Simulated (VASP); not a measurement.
# Ta2N3 (Ia-3) in VASP: settings compared, part 3 of 3

VASP 6.6.1. The steps go on from the part before.

## Step 4: Relaxation of cell and atoms, PBE

The input, INCAR:

```
SYSTEM = Ta2N3
ALGO = Normal
EDIFF = 1E-6
EDIFFG = -0.01
ENCUT = 600
GGA = PE
IBRION = 2
ISIF = 3
ISMEAR = 0
KPAR = 8
LASPH = .TRUE.
LCHARG = .FALSE.
LREAL = Auto
LWAVE = .FALSE.
NELM = 80
NSW = 90
PREC = Accurate
SIGMA = 0.03
```

The input, KPOINTS:

```
k-points
0
G
  4 4 4
  0 0 0
```

The input, POSCAR:

```
Ta2N3
1.0
   -4.9150000000      4.9150000000      4.9150000000
    4.9150000000     -4.9150000000      4.9150000000
    4.9150000000      4.9150000000     -4.9150000000
Ta N
16 24
Direct
    0.2500000000      0.2320000000      0.9820000000
    0.7500000000      0.2680000000      0.5180000000
    0.9820000000      0.2500000000      0.2320000000
    0.5180000000      0.7500000000      0.2680000000
    0.2320000000      0.9820000000      0.2500000000
    0.2680000000      0.5180000000      0.7500000000
    0.7500000000      0.7680000000      0.0180000000
    0.2500000000      0.7320000000      0.4820000000
    0.0180000000      0.7500000000      0.7680000000
    0.4820000000      0.2500000000      0.7320000000
    0.7680000000      0.0180000000      0.7500000000
    0.7320000000      0.4820000000      0.2500000000
    0.5000000000      0.5000000000      0.5000000000
    0.5000000000      0.0000000000      0.0000000000
    0.0000000000      0.5000000000      0.0000000000
    0.0000000000      0.0000000000      0.5000000000
    0.5250000000      0.7650000000      0.5300000000
    0.7350000000      0.9950000000      0.9700000000
    0.9750000000      0.5050000000      0.2400000000
    0.7650000000      0.7350000000      0.2600000000
    0.5300000000      0.5250000000      0.7650000000
    0.9700000000      0.7350000000      0.9950000000
    0.2400000000      0.9750000000      0.5050000000
    0.2600000000      0.7650000000      0.7350000000
    0.7650000000      0.5300000000      0.5250000000
    0.9950000000      0.9700000000      0.7350000000
    0.5050000000      0.2400000000      0.9750000000
    0.7350000000      0.2600000000      0.7650000000
    0.4750000000      0.2350000000      0.4700000000
    0.2650000000      0.0050000000      0.0300000000
    0.0250000000      0.4950000000      0.7600000000
    0.2350000000      0.2650000000      0.7400000000
    0.4700000000      0.4750000000      0.2350000000
    0.0300000000      0.2650000000      0.0050000000
    0.7600000000      0.0250000000      0.4950000000
    0.7400000000      0.2350000000      0.2650000000
    0.2350000000      0.4700000000      0.4750000000
    0.0050000000      0.0300000000      0.2650000000
    0.4950000000      0.7600000000      0.0250000000
    0.2650000000      0.7400000000      0.2350000000
```

Potentials or basis: VASP PAW PBE potentials, release 64 (Ta_pv, N).

The run is started by

```console
> cat potpaw_PBE.64/Ta_pv/POTCAR potpaw_PBE.64/N/POTCAR > POTCAR
> mpirun -np 8 vasp_std > vasp.out
```

OUTCAR:

```text
SYSTEM = Ta2N3
   EDIFF = 1E-6
   EDIFFG = -0.01
   ENCUT = 600
   GGA = PE
   IBRION = 2
   ISIF = 3
   ISMEAR = 0
   LASPH = .TRUE.
   LREAL = Auto
   NELM = 80
   NSW = 90
   PREC = Accurate

 ion  position               nearest neighbor table
   1  0.250  0.232  0.982-  33 2.05  34 2.05  30 2.14  32 2.14  27 2.17  26 2.17  14 3.35  16 3.35
                            10 3.36  12 3.36   9 3.36  11 3.36  15 3.60  13 3.60   3 3.61   5 3.61
   2  0.750  0.268  0.518-  36 2.05  35 2.05  29 2.14  31 2.14  25 2.17  28 2.17  13 3.35  15 3.35
                            12 3.36  10 3.36  11 3.36   9 3.36  16 3.60  14 3.60   6 3.61   3 3.61
   3  0.982  0.250  0.232-  37 2.05  38 2.05  34 2.14  36 2.14  18 2.17  19 2.17  14 3.35  15 3.35
                             7 3.36   8 3.36  11 3.36  12 3.36  13 3.60  16 3.60   5 3.61   2 3.61
   4  0.518  0.750  0.268-  40 2.05  39 2.05  33 2.14  35 2.14  17 2.17  20 2.17  13 3.35  16 3.35
                             7 3.36   8 3.36  11 3.36  12 3.36  15 3.60  14 3.60   5 3.61   6 3.61
   5  0.232  0.982  0.250-  30 2.05  29 2.05  38 2.14  40 2.14  22 2.17  23 2.17  15 3.35  16 3.35
                             8 3.36  10 3.36   7 3.36   9 3.36  13 3.60  14 3.60   4 3.61   3 3.61
   6  0.268  0.518  0.750-  32 2.05  31 2.05  37 2.14  39 2.14  21 2.17  24 2.17  13 3.35  14 3.35
                             8 3.36  10 3.36   7 3.36   9 3.36  16 3.60  15 3.60   2 3.61   3 3.61
   7  0.750  0.768  0.018-  21 2.05  22 2.05  18 2.14  20 2.14  39 2.17  38 2.17  14 3.35  16 3.35
                             4 3.36   6 3.36   3 3.36   5 3.36  15 3.60  13 3.60  11 3.61  12 3.61
   8  0.250  0.732  0.482-  24 2.05  23 2.05  17 2.14  19 2.14  37 2.17  40 2.17  13 3.35  15 3.35
                             6 3.36   4 3.36   5 3.36   3 3.36  14 3.60  16 3.60  12 3.61  11 3.61
   9  0.018  0.750  0.768-  25 2.05  26 2.05  22 2.14  24 2.14  30 2.17  31 2.17  14 3.35  15 3.35
[... 37 lines left out ...]
  39  0.495  0.760  0.025-   4 2.05  14 2.11   6 2.14   7 2.17
  40  0.265  0.740  0.235-   4 2.05  15 2.11   5 2.14   8 2.17

  LATTYP: Found a body centered cubic cell.
 ALAT       =     9.8300000000

  Lattice vectors:

 A1 = (  -4.9150000000,   4.9150000000,   4.9150000000)
 A2 = (   4.9150000000,  -4.9150000000,   4.9150000000)
 A3 = (   4.9150000000,   4.9150000000,  -4.9150000000)

Analysis of symmetry for initial positions (statically):
=====================================================================
 Subroutine PRICEL returns:
 Original cell was already a primitive cell.

 Routine SETGRP: Setting up the symmetry group for a
 body centered cubic supercell.

 Subroutine GETGRP returns: Found 24 space group operations
 (whereof  6 operations were pure point group operations)
 out of a pool of 48 trial point group operations.

The static configuration has the point symmetry S_6 .
 The point group associated with its full space group is T_h .

Analysis of symmetry for dynamics (positions and initial velocities):
=====================================================================
 Subroutine PRICEL returns:
 Original cell was already a primitive cell.

 Routine SETGRP: Setting up the symmetry group for a
 body centered cubic supercell.

 Subroutine GETGRP returns: Found 24 space group operations
 (whereof  6 operations were pure point group operations)
 out of a pool of 48 trial point group operations.

The dynamic configuration has the point symmetry S_6 .
 The point group associated with its full space group is T_h .

 Subroutine INISYM returns: Found 24 space group operations
 (whereof  6 operations are pure point group operations),
 and found     1 'primitive' translations

----------------------------------------------------------------------------------------

                                     Primitive cell

  volume of cell :     474.9310

[... 155 lines left out ...]
   POTIM  = 0.5000    time-step for ionic-motion
   TEBEG  =    0.0;   TEEND  =   0.0 temperature during run
   PSTRESS=    0.0 pullay stress
   NELECT =     296.0000    total number of electrons
   NUPDOWN=      -1.0000    fix difference up-down
   EMIN   =  10.00;   EMAX   =-10.00  energy-range for DOS
   EFERMI =   0.00;   METHOD = LEGACY
   ISMEAR =     0;   SIGMA  =   0.03  broadening in eV -4-tet -1-fermi 0-gaus
   EFERMI_NEDOS =   21; number of points for ismear=-14 and -15
   IALGO  =     38    algorithm
   IMIX   =      4    mixing-type and parameters
     AMIX     =   0.40;   BMIX     =  1.00
     AMIX_MAG =   1.60;   BMIX_MAG =  1.00
  volume/ion in A,a.u.               =      11.87        80.12
  Fermi-wavevector in a.u.,A,eV,Ry     =   1.398391  2.642575 26.606148  1.955497
  Thomas-Fermi vector in A             =   2.521553
   LORBIT       =      0    0 simple, 1 ext, 2 COOP (PROOUT), +10 PAW based schemes
   GGA     = PE    functional components
   LHFCALC =     F    Hartree Fock is set to
   AEXX    =    0.0000 exact exchange contribution
   IVDW    =     0    specifies the selected vdW correction
   LEPSILON=     F    determine dielectric tensor
   LRPA    =     F    only Hartree local field effects (RPA)
 conjugate gradient relaxation of ions
 non-spin polarized calculation
 Gauss-broadening in eV      SIGMA  =   0.03
  energy-cutoff  :      600.00
  volume of cell :      474.93
 maximum number of plane-waves:     15908
 NGX is ok and might be reduce to    70
   NGX = 33   NGY = 33   NGZ = 33

--------------------------------------- Ionic step        1  -------------------------------------------

 number of electron     296.0000003 magnetization

 Free energy of the ion-electron system (eV)
  ---------------------------------------------------
  ext. energy  EPLUGINS =         0.00000000
  ---------------------------------------------------
  free energy    TOTEN  =      -422.75017375 eV

  energy without entropy =     -422.73977308  energy(sigma->0) =     -422.74497341

------------------------ aborting loop because EDIFF is reached ----------------------------------------

  FORCE on cell =-STRESS in cart. coord.  units (eV):
  Direction    XX          YY          ZZ          XY          YZ          ZX
  --------------------------------------------------------------------------------------
  -------------------------------------------------------------------------------------
  Total        4.9436743      4.9436743      4.9436743      0.0000000      0.0000000      0.0000000
  in kB       16.6774588     16.6774588     16.6774588      0.0000000      0.0000000      0.0000000
  external PRESSURE =      16.6774588 kB  Pullay stress =       0.0000000 kB
[... 203 lines left out ...]
  FREE ENERGIE OF THE ION-ELECTRON SYSTEM (eV)
  ---------------------------------------------------
  free  energy   TOTEN  =      -426.8533451139 eV

  energy  without entropy=     -426.8440316090  energy(sigma->0) =     -426.84868836

[... ionic steps 4 to 16 ...]

--------------------------------------- Ionic step       17  -------------------------------------------

 number of electron     295.9999994 magnetization

------------------------ aborting loop because EDIFF is reached ----------------------------------------
[... 143 lines left out ...]
--------------------------------------- Ionic step       19  -------------------------------------------

 number of electron     295.9999995 magnetization

 Free energy of the ion-electron system (eV)
  ---------------------------------------------------
  ext. energy  EPLUGINS =         0.00000000
  ---------------------------------------------------
  free energy    TOTEN  =      -427.73372441 eV

  energy without entropy =     -427.72388067  energy(sigma->0) =     -427.72880254

 E-fermi :   6.9641     XC(G=0): -12.0380

 val. band max:        6.9353760502   @ k =   0.2500   0.2500   0.2500
 cond. band min:       6.9642104176   @ k =   0.2500   0.0000   0.0000
 fundamental gap:      0.0288343674
 Fermi energy:         6.9640771180

 k-point     1 :       0.0000    0.0000    0.0000
  band No.  band energies     occupation
      1     -29.5776      2.00000
      2     -29.5776      2.00000
      3     -29.5776      2.00000
      4     -29.5139      2.00000
      5     -29.5139      2.00000
      6     -29.5139      2.00000
[... 1293 lines left out ...]
    159       7.7403      0.00000
    160       7.7403      0.00000
 [bands above 160 left out]

------------------------ aborting loop because EDIFF is reached ----------------------------------------

  FORCE on cell =-STRESS in cart. coord.  units (eV):
  Direction    XX          YY          ZZ          XY          YZ          ZX
  --------------------------------------------------------------------------------------
  -------------------------------------------------------------------------------------
  Total        0.0838251      0.0838251      0.0838251      0.0000000     -0.0000000      0.0000000
  in kB        0.2844327      0.2844327      0.2844327      0.0000000     -0.0000000      0.0000000
  external PRESSURE =       0.2844327 kB  Pullay stress =       0.0000000 kB
[... 55 lines left out ...]
  FREE ENERGIE OF THE ION-ELECTRON SYSTEM (eV)
  ---------------------------------------------------
  free  energy   TOTEN  =      -427.7337244069 eV

  energy  without entropy=     -427.7238806746  energy(sigma->0) =     -427.72880254

 reached required accuracy - stopping structural energy minimisation
```

It took 50 min on 8 MPI ranks of Intel Xeon 6975P-C (Granite Rapids), shared host; peak memory 1.2 GiB.

What came out:

| Property | Result |
| --- | --- |
| Free energy | -427.7337 eV |
| Relaxed volume | 11.80 Å³/atom |
| Relaxed cell | a = 8.497 Å, b = 8.497 Å, c = 8.497 Å, α = 109.47°, β = 109.47°, γ = 109.47° |
| Space group after relaxing (to 0.05 Å) | Ia-3 (No. 206) |
| Energy gained by relaxing | 124.6 meV/atom |
| Ionic steps | 19 |
| Pressure after relaxing | 0.0 GPa |
| Largest force after relaxing | 0.005 eV/Å |
| Band gap on the k mesh | none (metal or under the smearing width) |

Forces in eV/Å, atoms in the order of the input:
```
Ta  -0.001  0.000  0.000
Ta   0.001  0.000  0.000
Ta   0.000 -0.001  0.000
Ta   0.000  0.001  0.000
Ta   0.000  0.000 -0.001
Ta   0.000  0.000  0.001
Ta   0.001  0.000  0.000
Ta  -0.001  0.000  0.000
Ta   0.000  0.001  0.000
Ta   0.000 -0.001  0.000
Ta   0.000  0.000  0.001
Ta   0.000  0.000 -0.001
Ta   0.000  0.000  0.000
Ta   0.000  0.000  0.000
Ta   0.000  0.000  0.000
Ta   0.000  0.000  0.000
N   -0.001  0.002  0.005
N    0.001 -0.002  0.005
N   -0.001 -0.002 -0.005
N    0.001  0.002 -0.005
N    0.005 -0.001  0.002
N    0.005  0.001 -0.002
N   -0.005 -0.001 -0.002
N   -0.005  0.001  0.002
N    0.002  0.005 -0.001
N   -0.002  0.005  0.001
N   -0.002 -0.005 -0.001
N    0.002 -0.005  0.001
N    0.001 -0.002 -0.005
N   -0.001  0.002 -0.005
N    0.001  0.002  0.005
N   -0.001 -0.002  0.005
N   -0.005  0.001 -0.002
N   -0.005 -0.001  0.002
N    0.005  0.001  0.002
N    0.005 -0.001 -0.002
N   -0.002 -0.005  0.001
N    0.002 -0.005 -0.001
N    0.002  0.005  0.001
N   -0.002  0.005 -0.001
```

The path:
```
step  energy change (eV)  largest force (eV/Å)  pressure (GPa)  volume (Å³)
   1              0.0000                1.6493            1.67       474.93
   2             -3.5543                0.8571           -4.53       483.48
   3             -4.1032                0.5029           -7.02       487.68
   4             -3.5469                0.8179           15.14       450.87
   5             -4.5560                0.5551            1.03       472.57
   6             -4.7763                0.3535            0.74       471.85
   7             -4.7794                0.4141            0.73       471.76
   8             -4.8653                0.2509           -1.57       475.14
   9             -4.8697                0.2071           -2.17       476.06
  10             -4.9240                0.1697           -0.96       473.78
  11             -4.9420                0.2233            0.49       471.22
  12             -4.9424                0.2158            0.32       471.52
  13             -4.9631                0.1415            0.37       471.45
  14             -4.9807                0.0366            0.50       471.30
  15             -4.9824                0.0270           -0.37       472.80
  16             -4.9828                0.0298           -0.11       472.36
  17             -4.9834                0.0124           -0.06       472.30
  18             -4.9835                0.0114           -0.03       472.27
  19             -4.9836                0.0055            0.03       472.18
```

Final structure:
```
CELL_PARAMETERS angstrom
-4.90548 4.90548 4.90548
4.90548 -4.90548 4.90548
4.90548 4.90548 -4.90548
ATOMIC_POSITIONS crystal
Ta 0.25000 0.21148 0.96148
Ta 0.75000 0.28852 0.53852
Ta 0.96148 0.25000 0.21148
Ta 0.53852 0.75000 0.28852
Ta 0.21148 0.96148 0.25000
Ta 0.28852 0.53852 0.75000
Ta 0.75000 0.78852 0.03852
Ta 0.25000 0.71148 0.46148
Ta 0.03852 0.75000 0.78852
Ta 0.46148 0.25000 0.71148
Ta 0.78852 0.03852 0.75000
Ta 0.71148 0.46148 0.25000
Ta 0.50000 0.50000 0.50000
Ta 0.50000 0.00000 0.00000
Ta 0.00000 0.50000 0.00000
Ta 0.00000 0.00000 0.50000
N 0.53371 0.77625 0.55093
N 0.72531 0.98278 0.94907
N 0.96629 0.51722 0.24253
N 0.77469 0.72375 0.25747
N 0.55093 0.53371 0.77625
N 0.94907 0.72531 0.98278
N 0.24253 0.96629 0.51722
N 0.25747 0.77469 0.72375
N 0.77625 0.55093 0.53371
N 0.98278 0.94907 0.72531
N 0.51722 0.24253 0.96629
N 0.72375 0.25747 0.77469
N 0.46629 0.22375 0.44907
N 0.27469 0.01722 0.05093
N 0.03371 0.48278 0.75747
N 0.22531 0.27625 0.74253
N 0.44907 0.46629 0.22375
N 0.05093 0.27469 0.01722
N 0.75747 0.03371 0.48278
N 0.74253 0.22531 0.27625
N 0.22375 0.44907 0.46629
N 0.01722 0.05093 0.27469
N 0.48278 0.75747 0.03371
N 0.27625 0.74253 0.22531
```
